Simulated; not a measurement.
input.yaml

```yaml
crystal:
  lattice:
    - [3.3391198193, 0.0, 0.0]
    - [-1.6695599097, 2.8917625898, 0.0]
    - [0.0, 0.0, 5.1942832988]
  atoms:
    - { symbol: Sc, position: [0.3333333333, 0.6666666667, 0.25] }
    - { symbol: Sc, position: [0.6666666667, 0.3333333333, 0.75] }
hamiltonian:
  xc: blyp
  pseudopotentials:
    kind: paw
    paw:
      Sc: "pseudopotentials/Sc.paw"
basis:
  ecutwfc: 420
  fft_grid_basis: typed
kpoints:
  mp_grid: { grid: [18, 18, 10], shift: [0, 0, 0] }
magnetization:
  spin_polarized: false
scf:
  occupations: { method: fermi_dirac, width: 0.1 }
output:
  stress: true
```

and its output:

```
Engine: dft, x86_64-unknown-linux-gnu
Pseudopotentials: kind: paw
Pseudopotential: Sc, paw, valence charge 11, recommended cutoff 420 eV (normal) 
Functional definition: BLYP
  parameter beta = 0.0042
  parameter a = 0.04918
  parameter b = 0.132
  parameter c = 0.2533
  parameter d = 0.349
  exchange = b88_x(beta = beta)
  correlation = lyp_c(a = a, b = b, c = c, d = d)
Crystal: 2 atoms, lattice volume = 50.156 Å³
Basis set: ecut = 420 eV, 977 PW (Γ), exchange–correlation on 48×48×72 points (8 copies of the dense FFT grid, shifted against one another)
Bands: 15, of which v1, the nominal top of the filled ones, is band 11 counted from 1 (10 counted from 0)
Symmetry: 24 space group operations
Space group: P63/mmc (ITA 194), of the structure as read, at distance tolerance 3.7e-5 Å
k-points: 222 of 3240
Non-local potential: Sc, projectors of the file, l = 0: 3, l = 1: 2, l = 2: 3, l = 3: 1
PAW form: soft (Blöchl's): semilocal exchange-correlation on the pseudo side does not see the compensation charge
PAW frozen core: Sc, regenerated for the run's functional, and the local potential with it (the file was generated under x = pbe(κ = 0.804, μ = 0.2195149727645171), c = pbe(β = 0.06672455060314922))
PAW one-centre angular grid: Sc, 590 points (default); XC on 64 Gauss nodes
Initial density: superposition of atomic densities (neutral atoms: chi_scale 0, normalization atom), corrected by the library's trained network
Initial wavefunctions: pseudopotential atomic-orbital guess
Functional: x = b88, c = lyp
SCF iter   1: F=—  HF=-4283.639359 eV  |F-HF|=—  |Δ(HF+E_count)|=         —  Δρ=7.29e-3  dr2=3.28e-2  ethr=1.77e-3  ⟨swp⟩=3.1  Hψ=13764  notcnv=0
SCF iter   2: F=—  HF=-4283.632963 eV  |F-HF|=—  |Δ(HF+E_count)|=   6.40e-3  Δρ=3.98e-3  dr2=1.05e-2  ethr=1.49e-4  ⟨swp⟩=2.0  Hψ=5724  notcnv=0
SCF iter   3: F=—  HF=-4283.631164 eV  |F-HF|=—  |Δ(HF+E_count)|=   1.80e-3  Δρ=3.84e-4  dr2=8.29e-5  ethr=4.79e-5  ⟨swp⟩=3.0  Hψ=6309  notcnv=0
SCF iter   4: F=—  HF=-4283.631236 eV  |F-HF|=—  |Δ(HF+E_count)|=   7.18e-5  Δρ=5.59e-5  dr2=1.20e-6  ethr=3.77e-7  ⟨swp⟩=3.0  Hψ=6106  notcnv=0
iter 5 did not close the SCF: its close was put off for the readings that it lacked (scf_convergence_deferred on its scf_iter line)
SCF iter   5: F=-4283.631238 eV  HF=-4283.631238 eV  |F-HF|=1.17e-8  |Δ(HF+E_count)|=   2.02e-6  Δρ=9.55e-6  dr2=3.81e-8  ethr=5.44e-9  ⟨swp⟩=2.9  Hψ=6139  notcnv=0
SCF iter   6: F=-4283.631238 eV  HF=-4283.631238 eV  |F-HF|=3.71e-10  |Δ(HF+E_count)|=   3.03e-8  Δρ=2.15e-6  dr2=1.76e-9  ethr=1.73e-10  ⟨swp⟩=1.4  Hψ=10899  notcnv=0
SCF 1 converged in 6 iterations: F = -4283.631238 eV  dr2 = 1.76e-9
SCF converged after 6 iterations
Free energy (F): -4283.631238 eV
Harris-Foulkes:  -4283.631238 eV  (|F-HF|=3.71e-10)
Internal energy: -4283.503043 eV  (E = F + TS)
E sigma→0 (E₀):  -4283.567140 eV
Entropy (-TS):   -0.128194 eV (-64.097 meV/atom)
Fermi energy:    9.490309 eV
--- Per-component energies (eV) ---
  E_band       = -332.765676
  E_kinetic    = 520.804204
  E_local      = -1707.612415  (includes V_loc(G=0)·N_el)
  E_nonlocal   = 168.064642
  E_hartree    = 585.212224
  E_xc         = -204.254775
  E_vxc        = -252.599006  (∫ρ·V_xc dr)
  E_paw        = -1927.114110  (= ΣΔE_a)
  E_vpaw       = -231.846690  (= ΣTr[D̂ρ^β])
  E_aug_tail   = 0.000021  (compensation charges beyond the density's cutoff)
  E_ewald      = -1718.637906
  E_core_change = 0.035072  (= ΣΔE_core)
  E_smearing   = -0.128194  (= −TS)
  E_closure    = -0.000000  (closes the sum)
  Σ components = -4283.631238   (vs F -4283.631238, Δ=0.00e0)
--- Stress (GPa, compression-positive) ---
       -0.018973       0.000000       0.000000
        0.000000      -0.018973       0.000000
        0.000000       0.000000      -0.005448
  P = ⅓ Tr σ = -0.0145 GPa (-0.145 kbar)
```

A run of the BLYP equation of state behind this (2 atoms in its input) took 1.6 s of wall time on 4 threads (processor not recorded). The program was a development build.
